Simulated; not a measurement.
All numbers below come from an electronic-structure code, DFT PBE, scalar-relativistic, plane waves, PAW. Several structures of Hf₂TaN₃ were relaxed, and the powder pattern of one of them was computed from 10° to 70° in 2θ (λ = 1.5406 Å; lines under 1 % are left out).

Cu Kα1 powder pattern (kinematic, no thermal factors).
```json
{"2θ (°)": "11.03", "relative intensity": "11"}
{"2θ (°)": "22.16", "relative intensity": "7"}
{"2θ (°)": "28.83", "relative intensity": "14"}
{"2θ (°)": "30.96", "relative intensity": "66"}
{"2θ (°)": "33.52", "relative intensity": "46"}
{"2θ (°)": "36.66", "relative intensity": "100"}
{"2θ (°)": "41.23", "relative intensity": "68"}
{"2θ (°)": "42.81", "relative intensity": "2"}
{"2θ (°)": "44.78", "relative intensity": "6"}
{"2θ (°)": "45.22", "relative intensity": "6"}
{"2θ (°)": "47.30", "relative intensity": "4"}
{"2θ (°)": "54.14", "relative intensity": "48"}
{"2θ (°)": "54.52", "relative intensity": "2"}
{"2θ (°)": "57.44", "relative intensity": "2"}
{"2θ (°)": "59.73", "relative intensity": "23"}
{"2θ (°)": "62.84", "relative intensity": "9"}
{"2θ (°)": "64.52", "relative intensity": "1"}
{"2θ (°)": "65.53", "relative intensity": "27"}
{"2θ (°)": "67.66", "relative intensity": "3"}
{"2θ (°)": "68.79", "relative intensity": "15"}
```

Problem. Which structure gives it?
A. Space group P6/mmm (No. 191), hexagonal, a = 5.627 Å, c = 2.947 Å. Around Hf lie 6 N at 2.19 Å, 2 Hf at 2.95 Å, 3 Hf at 3.25 Å and 3 Ta at 3.25 Å; Ta is surrounded by 2 Ta at 2.95 Å, 12 N at 3.18 Å and 6 Hf at 3.25 Å; around N lie 4 Hf at 2.19 Å, 6 N at 2.81–2.95 Å and 4 Ta at 3.18 Å.
B. Space group P4mm (No. 99), tetragonal, a = 3.094 Å, c = 8.015 Å. Around Hf on its first site lie 6 N at 2.20–2.32 Å, 4 Hf at 3.09 Å and 4 Ta at 3.19 Å; Ta is surrounded by 4 N at 2.19 Å, 1 N at 2.52 Å, 4 Ta at 3.09 Å and 5 Hf at 3.15–3.19 Å; around N on its first site lie 5 Hf at 2.20–2.30 Å; 3 more sites not described.
C. Space group R-3m (No. 166), trigonal, a = 5.588 Å, c = 9.025 Å. Hf is surrounded by 3 N at 2.10 Å, 1 Ta at 2.85 Å, 3 Ta at 3.23 Å, 4 Hf at 3.24–3.32 Å and 6 N at 3.25 Å; Ta is surrounded by 6 N at 2.21 Å, 2 Hf at 2.85 Å and 6 Hf at 3.23 Å; around N lie 2 Hf at 2.10 Å and 2 Ta at 2.21 Å.

Solution. B. Its strongest line, at 2θ = 36.66°, has d = λ/(2 sin θ) = 2.449 Å and is the (1 0 2) reflection of the conventional P4mm cell with a = 3.094 Å, c = 8.015 Å. The others have their strongest lines at 31.8° (A); 32.0° (C).

The cells needn't be stable.
